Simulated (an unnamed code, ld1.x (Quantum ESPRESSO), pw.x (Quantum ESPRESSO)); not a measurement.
## From atom to crystal: RRKJ potential for gold (Au)

```
Element                 : Au (Z = 79)
Generator               : ld1.x (Quantum ESPRESSO) 7.5
Type                    : norm-conserving RRKJ (Kleinman–Bylander form)
Functional              : PBE
Relativity              : scalar-relativistic
Frozen core             : [Xe] 4f14
Valence charge          : 11
Reference configuration : 5d10 6s1 6p0
Partial waves           : 6p (bound, empty): rc 3.85 bohr; 5d (bound): rc 1.45 bohr; 6s (bound): rc 2.45 bohr
Local potential         : the s channel
Core correction         : none
```

Atomic tests: cutoffs needed: 80 Ry and 110 Ry (the cutoffs (Ry, on a coarse ladder) from which the occupation-weighted sum of valence levels, in a spherical-Bessel basis at the reference potential, stays within 10 and 1 mRy of its value at 400 Ry); ghost test: no extra level below or beside the all-electron valence levels (p, d, s, f tested) (spherical-Bessel basis up to 400 Ry, 20 bohr box); largest excitation error: -659 meV (all-electron minus pseudo) for 5d7 6s0 6p0, out of 7 test configurations.

Crystal test: bcc Au in pw.x 7.5, no spin, 14³ k-points, Fermi–Dirac smearing 0.01 Ry, cutoffs 135/540 Ry. The reference is all-electron LAPW (unnamed code) with the same functional, mesh and smearing; V0 and B0 come from Birch–Murnaghan fits to the pressures at five volumes. Errors are pseudo minus all-electron; Δ is the rms difference of the E(V) curves that follow from these fits, minima aligned, over ±6 % about the mean V0. Mesh and smearing are coarse, so the numbers serve the comparison and aren't converged zero-temperature values; the lattice is a test structure that the element need not adopt.

```
V (Å³/atom)  P all-electron (GPa)  P pseudo (GPa)
     17.106                  8.24           11.63
     17.556                  3.80            6.75
     18.006                  0.07            2.65
     18.456                 -3.07           -0.80
     18.906                 -5.69           -3.70
```

All-electron: a0 = 3.303 Å (V0 = 18.01 Å³/atom), B0 = 136.2 GPa.

Pseudopotential: mean pressure error (GPa): +2.64; a0 (Å): 3.323; a0 error (%): +0.61; B0 error (%): -1.3; Δ (meV/atom): 9.9. The largest radius (3.85 bohr) exceeds half the bond length (2.70 bohr), so the spheres overlap, which is one possible source of error among others. This is a poor potential for the solid.

Task: At the middle volume, how do free energy and pressure move when the wave cutoff is lowered (ecutrho kept at four times it)?

Result:

```json
{"cutoff (Ry)": "61", "shift of F (meV/atom)": "+377.5", "shift of P (GPa)": "-11.95"}
{"cutoff (Ry)": "81", "shift of F (meV/atom)": "+30.4", "shift of P (GPa)": "-1.95"}
{"cutoff (Ry)": "108", "shift of F (meV/atom)": "+10.4", "shift of P (GPa)": "-0.23"}
```

Input at the middle volume:

```
&control
  calculation='scf', prefix='x', pseudo_dir='./', outdir='./tmp', tstress=.true., disk_io='none'
/
&system
  ibrav=0, nat=1, ntyp=1, ecutwfc=135, ecutrho=540, nbnd=13,
  occupations='smearing', smearing='fd', degauss=0.01
/
&electrons
  conv_thr=1e-09, mixing_beta=0.4, electron_maxstep=70
/
ATOMIC_SPECIES
Au 1.0 Au.UPF
CELL_PARAMETERS angstrom
  -1.65114704 1.65114704 1.65114704
  1.65114704 -1.65114704 1.65114704
  1.65114704 1.65114704 -1.65114704
ATOMIC_POSITIONS crystal
Au 0.0000 0.0000 0.0000
K_POINTS automatic
14 14 14 0 0 0
```

```bash
pw.x < Au.scf.in > Au.scf.out
```

Lines of the output:

```
Message from routine setup:
     using ibrav=0 with symmetry is DISCOURAGED, use correct ibrav instead
     lattice parameter (alat)  =       5.4044  a.u.
     unit-cell volume          =     121.5105 (a.u.)^3
     number of electrons       =        11.00
     number of Kohn-Sham states=           13
     kinetic-energy cutoff     =     135.0000  Ry
     charge density cutoff     =     540.0000  Ry
     scf convergence threshold =      1.0E-09
     Exchange-correlation= PBE
     number of k points=   104  Fermi-Dirac smearing, width (Ry)=  0.0100
     iteration #  1     ecut=   135.00 Ry     beta= 0.40
     total energy              =     -66.66727612 Ry
     estimated scf accuracy    <       0.06530060 Ry
     iteration #  2     ecut=   135.00 Ry     beta= 0.40
     total energy              =     -66.67573651 Ry
     estimated scf accuracy    <       0.00164326 Ry
     iteration #  3     ecut=   135.00 Ry     beta= 0.40
     total energy              =     -66.67602703 Ry
     estimated scf accuracy    <       0.00012074 Ry
     iteration #  4     ecut=   135.00 Ry     beta= 0.40
     total energy              =     -66.67603200 Ry
     estimated scf accuracy    <       0.00000118 Ry
     iteration #  5     ecut=   135.00 Ry     beta= 0.40
     total energy              =     -66.67603216 Ry
     estimated scf accuracy    <       0.00000003 Ry
     iteration #  6     ecut=   135.00 Ry     beta= 0.40
     total energy              =     -66.67603217 Ry
     estimated scf accuracy    <          2.7E-09 Ry
     iteration #  7     ecut=   135.00 Ry     beta= 0.40
     the Fermi energy is    14.8224 ev
!    total energy              =     -66.67603217 Ry
     estimated scf accuracy    <          3.9E-12 Ry
     smearing contrib. (-TS)   =      -0.00147234 Ry
     The total energy is F=E-TS. E is the sum of the following terms:
     one-electron contribution =       6.49399233 Ry
     hartree contribution      =       7.95376089 Ry
     xc contribution           =     -10.55872223 Ry
     ewald contribution        =     -70.56359081 Ry
     convergence has been achieved in   7 iterations
          total   stress  (Ry/bohr**3)                   (kbar)     P=       26.50
     Message from routine punch:
     Nothing written, as per user request (disk_io='none')
```

The run at the middle volume (104 k-points, 7 iterations) took about 33 s on one core of a shared host (Neoverse-V2, 96 threads, 371 GiB, load 10).
